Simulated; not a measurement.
**The In2Se2 monolayer between two gates**

Wanted: Fermi level and gate voltage of the In2Se2 monolayer as it is charged.

Program: an electronic-structure code. Level of theory: plane-wave DFT, PBE-D3(BJ), built-in PAW. Results are calculated unless marked as measured.

## Step 1: Starting point

The cell holds 4 atoms: 2 Se and 2 In. Cell: a = 4.134 Å, b = 4.134 Å, c = 41.243 Å, α = 90.0°, β = 90.0°, γ = 120.0°. Vacuum lies along c.

## Step 2: Relaxation

The starting cell is a guess, so the in-plane lattice and the atoms are relaxed first, with the slab cut off from its images along the normal.

input.yaml

```yaml
crystal:
  lattice:
    - [4.134, 0.0, 0.0]
    - [-2.067, 3.5801490192, 0.0]
    - [0.0, 0.0, 41.2429094638]
  atoms:
    - { symbol: Se, position: [0.3333333333, 0.6666666667, 0.4376509862] }
    - { symbol: In, position: [0.0, 0.0, 0.4655698393] }
    - { symbol: In, position: [0.0, 0.0, 0.5344301607] }
    - { symbol: Se, position: [0.3333333333, 0.6666666667, 0.5623490138] }
  periodic: [true, true, false]
kpoints:
  mp_grid: { grid: [12, 12, 1] }
hamiltonian:
  xc: pbe
  dispersion: d3bj
scf:
  occupations: { method: fermi_dirac, width: 0.05 }
  convergence: { dr2_threshold: 1.0e-09 }
relax:
  f_tol: 0.004
  max_steps: 90
  cell: {}
output:
  write_potential: true
  write_density: true
  volumetric_format: npy
```

On the command line:

```bash
> dft run input.yaml --threads 4 --pin off --max-ram 16384MiB --backend cpu --events-out ev --progress --plain --runs-dir out
```

Numbers of over 12 decimals in the logs are rounded to 6 here.

Log:

```text
Warning: relax.cell: scf.convergence.dr2_threshold = 1e-9 eV is looser than the 1.74438096847e-10 eV advised for a relaxation that steers and ends on the stress (1e-10 eV for each atom of the cell: 4, times the square of relax.cell.stress_2d_tol = 0.05 N/m over 15.1 Å (the atoms' height at the walk's start and 5 Å past either face), 3.302e-2 GPa, over a crystal's default 0.05). What an SCF threshold leaves in a stress goes as its square root, and in the free energy as the threshold itself, and one threshold admits the most on a small cell: [figures from the program's tests cut] Set scf.convergence.dr2_threshold to 1.74438096847e-10 eV or tighter. [rest of the remark cut]
Engine: dft, aarch64-unknown-linux-gnu
Pseudopotentials: kind: paw
Pseudopotential: Se, paw, valence charge 16, recommended cutoff 420 eV (normal), Se.paw
Pseudopotential: In, paw, valence charge 13, recommended cutoff 420 eV (normal), In.paw
Functional definition: PBE
  parameter kappa = 0.804
  parameter beta = 0.066725
  exchange = pbe_x(kappa = kappa, mu = beta*pi^2/3)
  correlation = pbe_c(beta = beta)
Crystal: 4 atoms, lattice volume = 610.409 Å³
Basis set: ecut = 420 eV, 11765 PW (Γ), exchange–correlation on 60×60×576 points (8 copies of the dense FFT grid, shifted against one another)
Bands: 35, of which v1, the nominal top of the filled ones, is band 29 counted from 1 (28 counted from 0)
Symmetry: 12 space group operations
Space group: P-6m2 (ITA 187), of the structure as read, at distance tolerance 8.5e-5 Å
k-points: 19 of 144 (time reversal used)
Non-local potential: Se, projectors of the file, l = 0: 2, l = 1: 2, l = 2: 3, l = 3: 1
Non-local potential: In, projectors of the file, l = 0: 2, l = 1: 2, l = 2: 2, l = 3: 2
PAW form: soft (Blöchl's): semilocal exchange-correlation on the pseudo side does not see the compensation charge
PAW one-centre angular grid: Se, 590 points (default); XC on 64 Gauss nodes
PAW one-centre angular grid: In, 590 points (default); XC on 64 Gauss nodes
Initial density: superposition of atomic densities (neutral atoms: chi_scale 0, normalization atom), corrected by the library's trained network
Initial wavefunctions: pseudopotential atomic-orbital guess
Functional: x = pbe(κ = 0.804, μ = 0.219515), c = pbe(β = 0.066725)
SCF iter   1: F=—  HF=-22136.729646 eV  |F-HF|=—  |Δ(HF+E_count)|=         —  Δρ=9.87e-4  dr2=1.17e-2  ethr=1.77e-3  ⟨swp⟩=12.7  Hψ=3900  notcnv=0
preconditioner: auto → Resta (q_TF=auto, 1.843 Å⁻¹)  ε∞=1.4  [insulator: Δε(μ)=0.933 eV  Ē_g=13.822 eV  σ=0.050 eV  W_gap=1.00  n_scr=66 (ndim 8)  ℏωp=9.3 eV  f_vac=0.786  D(μ)=0.00/eV (n_scr^D=0)  ε∞_Penn≈1.4  vacuum switching on, ρ_ref=1.4e-2 e/Å³]
SCF iter   2: F=—  HF=-22136.729576 eV  |F-HF|=—  |Δ(HF+E_count)|=   7.01e-5  Δρ=4.04e-4  dr2=4.48e-3  ethr=2.01e-5  ⟨swp⟩=3.2  Hψ=1494  notcnv=0  defer=19
SCF iter   3: F=—  HF=-22136.729001 eV  |F-HF|=—  |Δ(HF+E_count)|=   5.76e-4  Δρ=2.26e-4  dr2=4.52e-4  ethr=7.72e-6  ⟨swp⟩=3.6  Hψ=1169  notcnv=0  defer=19
SCF iter   4: F=—  HF=-22136.729239 eV  |F-HF|=—  |Δ(HF+E_count)|=   2.38e-4  Δρ=7.80e-5  dr2=4.20e-5  ethr=7.80e-7  ⟨swp⟩=2.9  Hψ=1076  notcnv=0  defer=19
SCF iter   5: F=—  HF=-22136.729287 eV  |F-HF|=—  |Δ(HF+E_count)|=   4.81e-5  Δρ=1.94e-5  dr2=2.38e-6  ethr=7.24e-8  ⟨swp⟩=3.2  Hψ=1198  notcnv=0  defer=19
SCF iter   6: F=—  HF=-22136.729365 eV  |F-HF|=—  |Δ(HF+E_count)|=   7.83e-5  Δρ=4.47e-6  dr2=1.26e-7  ethr=4.11e-9  ⟨swp⟩=3.6  Hψ=1483  notcnv=0  defer=19
SCF iter   7: F=—  HF=-22136.729366 eV  |F-HF|=—  |Δ(HF+E_count)|=   7.73e-8  Δρ=1.15e-6  dr2=7.64e-9  ethr=2.18e-10  ⟨swp⟩=2.8  Hψ=1308  notcnv=0  defer=19
SCF iter   8: F=-22136.729366 eV  HF=-22136.729366 eV  |F-HF|=7.36e-9  |Δ(HF+E_count)|=   3.00e-8  Δρ=3.35e-7  dr2=4.84e-10  ethr=1.72e-12  ⟨swp⟩=11.6  Hψ=4915  notcnv=0
SCF 1 converged in 8 iterations: F = -22136.729366 eV  dr2 = 4.84e-10
  greatest PAW one-centre occupation: 1.000 electrons in one spin orbital (limit 2), on the Se atom at site 3 (counted from 0), in its partial waves of l = 2
relax step   1: F+E_penalty+E_count = -22136.72936561 eV  Δ(F+E_penalty+E_count) = +0.000e0 eV  max|allowed force component| = 6.332e-1 eV/Å  Δτ_max = 0.0000 Å  P = -0.247 N/m  Ω = 610.409 Å³  fix = [c, alpha, beta]  reactions: c +0.000 N/m  (8 SCF iters, accepted)
Crystal: 4 atoms, lattice volume = 587.898 Å³
Basis set: ecut = 420 eV, 11489 PW (Γ), exchange–correlation on 60×60×576 points (8 copies of the dense FFT grid, shifted against one another)
Initial density: handed on by an earlier stage of this run
Initial wavefunctions: those handed on with the density
iter 1 solved again at ethr=2.43e-4 eV; its pass at ethr=3.10e-3 eV (dr2=1.41e-1 eV) is discarded
SCF iter   1: F=—  HF=-22136.698617 eV  |F-HF|=—  |Δ(HF+E_count)|=         —  Δρ=3.29e-3  dr2=1.41e-1  ethr=2.43e-4  ⟨swp⟩=2.3  Hψ=4378  notcnv=0
preconditioner: auto → Resta (q_TF=auto, 1.855 Å⁻¹)  ε∞=1.5  [insulator: Δε(μ)=1.785 eV  Ē_g=13.622 eV  σ=0.050 eV  W_gap=1.00  n_scr=66 (ndim 8)  ℏωp=9.4 eV  f_vac=0.777  D(μ)=0.00/eV (n_scr^D=0)  ε∞_Penn≈1.5  vacuum switching on, ρ_ref=1.3e-2 e/Å³]
SCF iter   2: F=—  HF=-22136.676765 eV  |F-HF|=—  |Δ(HF+E_count)|=   2.19e-2  Δρ=2.14e-3  dr2=8.24e-2  ethr=2.43e-4  ⟨swp⟩=3.9  Hψ=1135  notcnv=0
SCF iter   3: F=—  HF=-22136.663925 eV  |F-HF|=—  |Δ(HF+E_count)|=   1.28e-2  Δρ=1.09e-3  dr2=1.27e-2  ethr=1.42e-4  ⟨swp⟩=3.4  Hψ=1179  notcnv=0  defer=20
SCF iter   4: F=—  HF=-22136.661904 eV  |F-HF|=—  |Δ(HF+E_count)|=   2.02e-3  Δρ=3.41e-4  dr2=1.20e-3  ethr=2.20e-5  ⟨swp⟩=2.7  Hψ=1097  notcnv=0  defer=20
SCF iter   5: F=—  HF=-22136.661851 eV  |F-HF|=—  |Δ(HF+E_count)|=   5.34e-5  Δρ=1.05e-4  dr2=4.68e-5  ethr=2.06e-6  ⟨swp⟩=3.4  Hψ=1094  notcnv=0  defer=20
SCF iter   6: F=—  HF=-22136.661841 eV  |F-HF|=—  |Δ(HF+E_count)|=   1.01e-5  Δρ=1.76e-5  dr2=2.00e-6  ethr=8.06e-8  ⟨swp⟩=2.8  Hψ=1278  notcnv=0  defer=20
SCF iter   7: F=—  HF=-22136.661916 eV  |F-HF|=—  |Δ(HF+E_count)|=   7.54e-5  Δρ=3.90e-6  dr2=8.30e-8  ethr=3.45e-9  ⟨swp⟩=3.1  Hψ=1315  notcnv=0  defer=20
SCF iter   8: F=—  HF=-22136.661916 eV  |F-HF|=—  |Δ(HF+E_count)|=   7.17e-8  Δρ=1.02e-6  dr2=4.69e-9  ethr=1.43e-10  ⟨swp⟩=3.5  Hψ=1422  notcnv=0  defer=20
SCF iter   9: F=-22136.661916 eV  HF=-22136.661916 eV  |F-HF|=3.97e-10  |Δ(HF+E_count)|=   9.72e-9  Δρ=2.57e-7  dr2=3.91e-10  ethr=1.72e-12  ⟨swp⟩=10.6  Hψ=4563  notcnv=0
SCF 2 converged in 9 iterations: F = -22136.661916 eV  dr2 = 3.91e-10
[...]
SCF iter   3: F=—  HF=-22136.798190 eV  |F-HF|=—  |Δ(HF+E_count)|=   3.61e-3  Δρ=5.88e-4  dr2=4.47e-3  ethr=3.70e-5  ⟨swp⟩=3.1  Hψ=1151  notcnv=0
SCF iter   4: F=—  HF=-22136.797498 eV  |F-HF|=—  |Δ(HF+E_count)|=   6.92e-4  Δρ=2.59e-4  dr2=8.83e-4  ethr=7.70e-6  ⟨swp⟩=1.8  Hψ=910  notcnv=0
SCF iter   5: F=—  HF=-22136.797378 eV  |F-HF|=—  |Δ(HF+E_count)|=   1.20e-4  Δρ=6.85e-5  dr2=2.70e-5  ethr=1.52e-6  ⟨swp⟩=2.6  Hψ=915  notcnv=0
SCF iter   6: F=—  HF=-22136.797388 eV  |F-HF|=—  |Δ(HF+E_count)|=   1.07e-5  Δρ=1.25e-5  dr2=7.22e-7  ethr=4.65e-8  ⟨swp⟩=2.9  Hψ=1183  notcnv=0
SCF iter   7: F=—  HF=-22136.797463 eV  |F-HF|=—  |Δ(HF+E_count)|=   7.50e-5  Δρ=3.26e-6  dr2=1.09e-7  ethr=1.25e-9  ⟨swp⟩=3.0  Hψ=1469  notcnv=0  defer=2
SCF iter   8: F=—  HF=-22136.797463 eV  |F-HF|=—  |Δ(HF+E_count)|=   2.41e-8  Δρ=7.53e-7  dr2=4.90e-9  ethr=1.88e-10  ⟨swp⟩=3.5  Hψ=1475  notcnv=0  defer=2
SCF iter   9: F=-22136.797463 eV  HF=-22136.797463 eV  |F-HF|=1.89e-10  |Δ(HF+E_count)|=   3.71e-9  Δρ=1.85e-7  dr2=3.56e-10  ethr=1.72e-12  ⟨swp⟩=11.3  Hψ=4739  notcnv=0
SCF 3 converged in 9 iterations: F = -22136.797463 eV  dr2 = 3.56e-10
  greatest PAW one-centre occupation: 1.000 electrons in one spin orbital (limit 2), on the Se atom at site 0 (counted from 0), in its partial waves of l = 2
relax step   3: F+E_penalty+E_count = -22136.79746328 eV  Δ(F+E_penalty+E_count) = -6.810e-2 eV  max|allowed force component| = 7.437e-2 eV/Å  Δτ_max = 0.0850 Å  P = -0.908 N/m  Ω = 597.977 Å³  energy of the carried Pulay correction = +4.510e-4 eV  fix = [c, alpha, beta]  reactions: c +0.000 N/m  (9 SCF iters, accepted)
[...]
relax step   4: F+E_penalty+E_count = -22136.81005482 eV  Δ(F+E_penalty+E_count) = -1.259e-2 eV  max|allowed force component| = 8.339e-2 eV/Å  Δτ_max = 0.0357 Å  P = -0.585 N/m  Ω = 586.006 Å³  energy of the carried Pulay correction = +9.002e-4 eV  fix = [c, alpha, beta]  reactions: c +0.000 N/m  (8 SCF iters, accepted)
[...]
relax step   5: F+E_penalty+E_count = -22136.81333052 eV  Δ(F+E_penalty+E_count) = -3.276e-3 eV  max|allowed force component| = 9.874e-3 eV/Å  Δτ_max = 0.0008 Å  P = -0.026 N/m  Ω = 579.311 Å³  energy of the carried Pulay correction = +1.158e-3 eV  fix = [c, alpha, beta]  reactions: c +0.000 N/m  (7 SCF iters, accepted)
[...]
relax step   6: F+E_penalty+E_count = -22136.81334465 eV  Δ(F+E_penalty+E_count) = -1.413e-5 eV  max|allowed force component| = 3.681e-4 eV/Å  Δτ_max = 0.0004 Å  P = -0.001 N/m  Ω = 579.169 Å³  energy of the carried Pulay correction = +1.164e-3 eV  fix = [c, alpha, beta]  reactions: c +0.000 N/m  (5 SCF iters, accepted)
Basis set: ecut = 420 eV, 11369 PW (Γ), exchange–correlation on 54×54×576 points (8 copies of the dense FFT grid, shifted against one another)
Initial wavefunctions: pseudopotential atomic-orbital guess (no wavefunctions were taken with the density)
iter 1 solved again at ethr=1.87e-7 eV; its pass at ethr=3.10e-3 eV (dr2=1.08e-4 eV) is discarded
SCF iter   1: F=—  HF=-22136.812137 eV  |F-HF|=—  |Δ(HF+E_count)|=         —  Δρ=3.40e-5  dr2=1.20e-6  ethr=1.87e-7  ⟨swp⟩=5.1  Hψ=6418  notcnv=0
preconditioner: auto → Resta (q_TF=auto, 1.859 Å⁻¹)  ε∞=1.5  [insulator: Δε(μ)=1.628 eV  Ē_g=13.820 eV  σ=0.050 eV  W_gap=1.00  n_scr=66 (ndim 8)  ℏωp=9.5 eV  f_vac=0.780  D(μ)=0.00/eV (n_scr^D=0)  ε∞_Penn≈1.5  vacuum switching on, ρ_ref=1.4e-2 e/Å³]
SCF iter   2: F=—  HF=-22136.812223 eV  |F-HF|=—  |Δ(HF+E_count)|=   8.54e-5  Δρ=1.57e-5  dr2=2.57e-7  ethr=2.07e-9  ⟨swp⟩=3.0  Hψ=1505  notcnv=0
SCF iter   3: F=—  HF=-22136.812223 eV  |F-HF|=—  |Δ(HF+E_count)|=   3.04e-7  Δρ=3.71e-6  dr2=1.93e-8  ethr=4.43e-10  ⟨swp⟩=2.8  Hψ=1118  notcnv=0
SCF iter   4: F=—  HF=-22136.812223 eV  |F-HF|=—  |Δ(HF+E_count)|=   2.53e-8  Δρ=8.53e-7  dr2=2.58e-8  ethr=3.33e-11  ⟨swp⟩=3.8  Hψ=1652  notcnv=0
SCF iter   5: F=-22136.812223 eV  HF=-22136.812223 eV  |F-HF|=0.00e0  |Δ(HF+E_count)|=   4.54e-9  Δρ=2.85e-7  dr2=3.20e-10  ethr=1.72e-12  ⟨swp⟩=14.8  Hψ=5526  notcnv=0
SCF 7 converged in 5 iterations: F = -22136.812223 eV  dr2 = 3.20e-10
relax step   7: F+E_penalty+E_count = -22136.81222283 eV  Δ(F+E_penalty+E_count) = +1.122e-3 eV  max|allowed force component| = 5.867e-4 eV/Å  Δτ_max = 0.0000 Å  P = -0.003 N/m  Ω = 579.169 Å³  fix = [c, alpha, beta]  reactions: c +0.000 N/m  stress off target by 3.14e-3 N/m on what of the cell is left free  SCF on the basis re-selected at this cell (its energy is not comparable with the rows above)  (5 SCF iters)
basis re-selected at this cell: Δ(F+E_penalty+E_count) = +1.122e-3 eV, ΔP = -0.002 N/m vs the last step (what re-selecting the basis moved, of the pressure what is left beyond the Pulay correction that the steps carried, after the strain that the cell walked since its last selection, with what the two solves' SCF thresholds leave and, on support functions, any second-order correction that the steps lacked; it is no measure of the basis error at this ecutwfc). The dense FFT grid was sized anew with the basis: this SCF ran on 27×27×288 points, the steps before it on 30×30×288, so part of this shift can come from that change (see relax.cell in the input reference). [rest of the remark cut]
SCF converged after 5 iterations
Free energy (F): -22136.812223 eV
Harris-Foulkes:  -22136.812223 eV  (|F-HF|=0.00e0)
Internal energy: -22136.812223 eV  (E = F + TS)
E sigma→0 (E₀):  -22136.812223 eV
Entropy (-TS):   -0.000000 eV (-0.000 meV/atom)
Fermi energy:    -5.097821 eV
--- Per-component energies (eV) ---
  E_band       = -1634.630384
  E_kinetic    = 721.803381
  E_local      = -175180.667724  (includes V_loc(G=0)·N_el)
  E_nonlocal   = -457.048701
  E_hartree    = 86922.232836
  E_xc         = -638.186201
  E_vxc        = -393.746822  (∫ρ·V_xc dr)
  E_paw        = -12132.833160  (= ΣΔE_a)
  E_vpaw       = -169.436222  (= ΣTr[D̂ρ^β])
  E_aug_tail   = -0.001151  (compensation charges beyond the density's cutoff)
  E_ewald      = 78628.774297
  E_disp       = -0.885800  (pairwise vdW)
  E_smearing   = -0.000000  (= −TS)
  E_closure    = -0.000000  (closes the sum)
  Σ components = -22136.812223   (vs F -22136.812223, Δ=0.00e0)
--- Forces (eV/Å), atoms counted from 1 ---
  atom   1  Se    -0.00000000     0.00000000    -0.00058673
  atom   2  In     0.00000000    -0.00000000     0.00014863
  atom   3  In     0.00000000    -0.00000000    -0.00014863
  atom   4  Se    -0.00000000     0.00000000     0.00058673
  max |Σ_I F_I| component: 1.39e-17 eV/Å
--- 2D stress c σ (N/m, compression-positive) ---
       -0.003139       0.000000       0.000000
        0.000000      -0.003139       0.000000
        0.000000       0.000000       0.000000
  P = ½ c Tr σ = -0.0031 N/m
--- Band table (eV; the first three rows and the last of 19) ---
  k-point 0: bands = [... 25 lower, -6.4396, -6.3662, -6.3662, -6.0636, -4.3636, -3.1461, -0.9116, -0.9116, ... 2 higher]
  k-point 1: bands = [... 25 lower, -6.7631, -6.5257, -6.4422, -6.0153, -3.9959, -2.7634, -1.3253, -0.8432, ... 2 higher]
  k-point 2: bands = [... 25 lower, -7.3863, -6.7448, -6.6372, -5.9950, -3.4501, -2.4811, -1.5770, -0.7107, ... 2 higher]
  k-point 18: bands = [... 25 lower, -8.7210, -7.7086, -7.2513, -7.0611, -3.4189, -2.8830, -1.9463, -0.9396, ... 2 higher]
  the weakly bound empty levels are not read free of the cell's end (no_gap_told)
--- Relaxed structure (6 steps of the walk, 5 accepted, 1 SCFs on fresh bases) ---
  F+E_penalty+E_count = -22136.81222283 eV   max|allowed force component| = 5.867e-4 eV/Å   (the final SCF, on the basis selected at the relaxed cell)
  cell:  # Å, volume = 579.1687 Å³
    - [4.026823, 0, 0.0]
    - [-2.013412, 3.487331, 0.0]
    - [0.0, 0.0, 41.2429094638]
  atoms:
    - { symbol: Se, position: [0.333333, 0.666667, 0.434716] }
    - { symbol: In, position: [0, -3.700743415524895e-17, 0.466121] }
    - { symbol: In, position: [0, -3.700743415524895e-17, 0.533879] }
    - { symbol: Se, position: [0.333333, 0.666667, 0.565284] }
```

Wall time 67 s (4 threads of Arm Neoverse V1, shared host); peak memory 1 GiB; 4.3 min of CPU time.

The steps of the relaxation:

```csv
step,energy less that of the first step (eV),largest force component (eV/Å),volume (Å³)
1,0.0000,0.6332,610.41
2,0.0674,1.5239,587.90
3,-0.0681,0.0744,597.98
4,-0.0807,0.0834,586.01
5,-0.0840,0.0099,579.31
6,-0.0840,0.0004,579.17
7*,-0.0829,0.0006,579.17
```

Relaxation steps marked * repeat the geometry before them on a plane-wave basis chosen anew for their cell, so energy and pressure can jump there. Relaxation step 2 was tried and not accepted.

Forces are held to the 12 operations that the run works with; a distortion that breaks them can't arise in this run.

```csv
cell as run,before,after,change
a (Å),4.134,4.027,-2.6 %
b (Å),4.134,4.027,-2.6 %
```

The atoms that moved most (Å, along periodic axes as changes of fractional coordinates times the final cell, across vacuum about the mean position):

```csv
atom,dx,dy,dz,length
Se1,0.000,0.000,-0.121,0.121
Se4,0.000,0.000,0.121,0.121
In2,0.000,0.000,0.023,0.023
In3,0.000,0.000,-0.023,0.023
```

Final coordinates:

```xyz
4
Lattice="4.0268 0.0000 0.0000 -2.0134 3.4873 0.0000 0.0000 0.0000 41.2429" Properties=species:S:1:pos:R:3
Se    0.0000    2.3249   17.9289
In    0.0000    0.0000   19.2242
In    0.0000    0.0000   22.0187
Se    0.0000    2.3249   23.3140
```

The lattice constant a goes from 4.134 to 4.027 Å.

(Continued in part 2 of 3.)

[Logs are printed without paths, hosts, clocks, repeated set-up lines and the standing remarks that a program may print on its own settings, such as how far it seeks lower states.]

[Hosts, paths, dates, database ids (printed as entryN), source tags and the programs' standing remarks are cut or masked in the printed files.]

[Maps of the electrostatic potential energy from the program leave out the sawtooth potential of an applied field or a dipole correction, so their vacuum need not be flat; planar profiles and work functions include it.]
